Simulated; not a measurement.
PtS:

```xyz
2
Lattice="0.0000 2.6676 2.6676 2.6676 0.0000 2.6676 2.6676 2.6676 0.0000" Properties=species:S:1:pos:R:3 pbc="T T T"
Pt    2.6676    2.6676    2.6676
S     0.0000    0.0000    0.0000
```

The cell comes from a database or a generator and needn't be the stable form of this composition.

| Item | Value |
| --- | --- |
| Program | unnamed code |
| Task | relaxation of cell and atoms |
| Functional | revPBE |
| Potentials or basis | built-in PAW |
| Cutoff | 420 eV (not typed: the program's choice for these potentials) |
| k mesh | 9 × 9 × 9 |
| Occupations | fermi-dirac, width 0.05 eV |
| Spin | no spin polarisation |

At the start: volume 18.98 Å³/atom.

Question: Where does the relaxation end?

Answer: It ends after 5 steps and the volume is 16.36 Å³/atom (-13.8 %); space group Fm-3m (No. 225, to 0.05 Å).

The path:
| step | energy change (eV) | largest force (eV/Å) | volume (Å³) |
| --- | --- | --- | --- |
| 1 | 0.0000 | 0.0000 | 37.96 |
| 2 | -0.2723 | 0.0000 | 32.68 |
| 3 | -0.2723 | 0.0000 | 32.75 |
| 4 | -0.2723 | 0.0000 | 32.73 |
| 5 | -0.2708 | 0.0000 | 32.73 |

Final structure:
```
Pt S
1.0
     0.00000    2.53880    2.53880
     2.53880    0.00000    2.53880
     2.53880    2.53880    0.00000
Pt S
1 1
Direct
  0.50000 0.50000 0.50000
  0.00000 0.00000 0.00000
```

Caveat: the plane-wave basis is chosen anew once the cell has moved, so the energies of steps on either side of that aren't comparable; the PAW data sets come from PBE, with cores solved anew for the run's functional, which leaves a small shift of forces and pressure.

Timing: the revPBE cell relaxation behind this (2 atoms in its input) took 4 s on 2 threads of AMD EPYC 7R43 (Zen 3), with a peak memory of 0.38 GiB. The command was `dft run input.yaml --threads 2 --pin off --max-ram 5632MiB --backend cpu --events-out ev --progress --plain --runs-dir out`. The host was shared, so the time is rough. The program was a development build.
